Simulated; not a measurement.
# Nb2C: rattling a relaxed structure

The cell was found from a structure generator's guess, not taken from experiment.

Theory: DFT PBE, scalar-relativistic, plane waves, PAW. Cutoff 420 eV; k points 12×12×16 on the computed 3-atom cell (Γ-centred); Gaussian smearing, width 0.10 eV; no spin polarisation.

The cell below (3 atoms, space group P4/mmm (No. 123)) is relaxed within its symmetry.

```
CELL_PARAMETERS angstrom
3.83920 0.00000 0.00000
0.00000 3.83920 0.00000
0.00000 0.00000 2.86486
ATOMIC_POSITIONS crystal
Nb 0.50000 0.00000 0.00000
Nb 0.00000 0.50000 0.00000
C 0.50000 0.50000 0.50000
```

For the test a repeat of it with 6 atoms (edges 2.86, 3.84, 7.68 Å) was strained at random (σ = 1.5 % a component), the atoms were moved at random (σ = 0.15 Å), and all was relaxed again on a coarse 8×6×4 mesh (in the run’s order of axes) with 0.20 eV smearing, with no symmetry imposed.

Question: What happens?

Answer: It doesn't return. The energy falls by 495 meV/atom on that mesh, the volume changes by -1.5 %, and the end has space group Pmmm (No. 47) at a loose tolerance. Relaxed again on a 12×12×6 mesh with 0.10 eV smearing, the new structure lies 498 meV/atom below the first (mesh in the axes of the run's cell; the cell below is made exact in the group named). Space group Pmmm (No. 47), orthorhombic, a = 3.089 Å, b = 3.276 Å, c = 8.220 Å. Around Nb on a site of symmetry mm2 lie 4 C at 2.31 Å, 6 Nb at 2.80–2.91 Å, 2 Nb at 3.09 Å and 2 Nb at 3.28 Å; around Nb on a site of symmetry mmm lie 4 C at 2.33 Å, 4 Nb at 2.80 Å, 2 Nb at 3.09 Å and 2 Nb at 3.28 Å; Nb on a second site of symmetry mmm has 2 C at 2.36 Å, 8 Nb at 2.91 Å, 2 Nb at 3.09 Å and 2 Nb at 3.28 Å; C has 7 Nb at 2.31–2.36 Å.

```
CELL_PARAMETERS angstrom
3.08853 0.00000 0.00000
0.00000 3.27560 0.00000
0.00000 0.00000 8.22038
ATOMIC_POSITIONS crystal
Nb 0.00000 0.00000 0.27608
Nb 0.00000 0.00000 0.72392
Nb 0.00000 0.50000 0.00000
Nb 0.50000 0.50000 0.50000
C 0.50000 0.50000 0.21265
C 0.50000 0.50000 0.78735
```

Wall times, where recorded: PBE single point (6 atoms), 7.6 s; PBE cell relaxation (3 runs, 3 to 6 atoms), 39 s to 5.9 min each. They ran on one thread of Arm Neoverse V2. Launch command: `dft run input.yaml --threads 1 --pin off --max-ram 2560MiB --backend cpu --events-out ev --progress --plain --runs-dir out`. Each time covers all that its run computed. The hosts were shared, and the program was a development build.
